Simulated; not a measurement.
Method: DFT PBE, scalar-relativistic, plane waves, PAW. All cells share a 420 eV cutoff and Γ-centred k meshes spaced at most about 0.3 Å⁻¹ (about 0.25 or finer for metals, 2π included). No spin polarisation.

Temperature and zero-point effects are left out.

Question: Which of these relaxed structures of LaF4 is the lowest in energy?
1. Space group I4/m (No. 87), tetragonal, a = 5.631 Å, c = 4.032 Å. Around La lie 12 F at 2.51–2.64 Å; F is surrounded by 2 F at 2.41 Å, 3 La at 2.51–2.64 Å, 2 F at 2.58 Å and 5 F at 2.76–2.81 Å.
2. Space group Im-3m (No. 229), cubic, a = 5.609 Å. La has 8 F at 2.43 Å; F is surrounded by 2 La at 2.43 Å and 6 F at 2.80 Å.
3. Space group I4/mmm (No. 139), tetragonal, a = 4.677 Å, c = 6.650 Å. La has 2 F at 2.20 Å and 8 F at 2.87 Å; around F on a site of symmetry -4m2 lie 4 F at 2.40 Å and 4 La at 2.87 Å; F on a site of symmetry 4mm has 1 La at 2.20 Å, 1 F at 2.25 Å and 4 F at 2.40 Å.
4. Space group P6/mmm (No. 191), hexagonal, a = 4.044 Å, c = 6.571 Å. La is surrounded by 12 F at 2.62 Å; around F lie 4 F at 2.33–2.38 Å and 3 La at 2.62 Å.
5. Space group Fmmm (No. 69), orthorhombic, a = 4.237 Å, b = 7.141 Å, c = 10.029 Å. La is surrounded by 6 F at 2.40–2.42 Å; around F on a site of symmetry 2/m lie 2 F at 2.12 Å and 2 F at 2.58 Å (long contacts); F on a site of symmetry m2m is surrounded by 5 F at 2.34–2.58 Å and 3 La at 2.40–2.42 Å.

Answer: 2. The next of these, cell 1, lies 58 meV/atom higher. Counting F atoms around La (those within 1.25 times the shortest such distance or 1.15 times the sum of covalent radii; a plus sign parts nearer from farther groups): cell 2 has La 8; cell 1 has La 12; cell 5 has La 6; cell 4 has La 12; cell 3 has La 2+8. All come from invented guesses.

No dispersion correction is applied, so the spacing and binding between layers, chains or molecules are poorly described (P6/mmm), and this can change margins and order among such cells. In Im-3m, I4/m, Fmmm, P6/mmm, I4/mmm an odd number of electrons in the primitive cell allows no gap without spin; a larger cell or a magnetic state could open one. A magnetic state wasn't ruled out in cells without spin, among them Im-3m, I4/m, Fmmm, P6/mmm, I4/mmm. Cells relaxed within their symmetry can be saddle points. Some structure types and database cells were kept out of the candidates from the start, so a known form may be missing.
